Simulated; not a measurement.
Computed with an electronic-structure code, DFT PBE, scalar-relativistic, plane waves, PAW. Settings: cutoff 420 eV, Γ-centred meshes spaced at most about 0.3 Å⁻¹, and about 0.25 Å⁻¹ or finer for metals (2π included), Gaussian smearing. No spin polarisation.

All energies are static (0 K, no zero-point motion).

Two forms of Si₂Bi₂S were relaxed alike.

A. Space group P6/mmm (No. 191), hexagonal, a = 3.347 Å, c = 14.066 Å. Si has 1 S at 2.10 Å, 6 Si at 3.35 Å and 1 Bi at 3.36 Å; Bi is surrounded by 1 Bi at 3.14 Å, 6 Bi at 3.35 Å and 1 Si at 3.36 Å; around S lie 2 Si at 2.10 Å.

B. Space group I4/mmm (No. 139), tetragonal, a = 5.247 Å, c = 8.764 Å. Si has 1 Si at 2.32 Å, 4 Bi at 2.82 Å and 1 S at 3.22 Å; around Bi lie 4 Si at 2.82 Å and 4 S at 3.42 Å; around S lie 2 Si at 3.22 Å and 8 Bi at 3.42 Å.

Question: Which would you expect to be lower, and how large is the difference?

Answer: B is lower, by 146 meV/atom. A has space group P6/mmm (No. 191), 27.3 Å³/atom and no gap on its mesh; B has space group I4/mmm (No. 139), 24.1 Å³/atom and no gap. Counting S or Si atoms around Bi (for each partner element, those within 1.25 times its shortest distance or 1.15 times the sum of covalent radii, where it is the nearest in units of that sum or under 1.3; the shortest distance is added where it exceeds 1.18 times the sum of covalent radii), A has Bi 1 from 3.4 Å and B has Bi 4. B holds Si–Si pairs (shortest 2.32 Å); in A the shortest Si–Si distance is 3.35 Å. The denser one is the lower, and pressure would at first widen the difference. Even the lower one lies +0.39 eV/atom against the reference forms of the elements (uncorrected), so neither is stable at this level. Both come from invented guesses. The lowest form computed isn't among them: it has space group P-3m1 (No. 164), 23.6 Å³/atom and lies 218 meV/atom below the best shown.

These runs have no spin–orbit coupling, which can matter for Bi. Cells relaxed within their symmetry can be saddle points. Some types were kept out of the candidates beforehand, so the set may lack a known form.
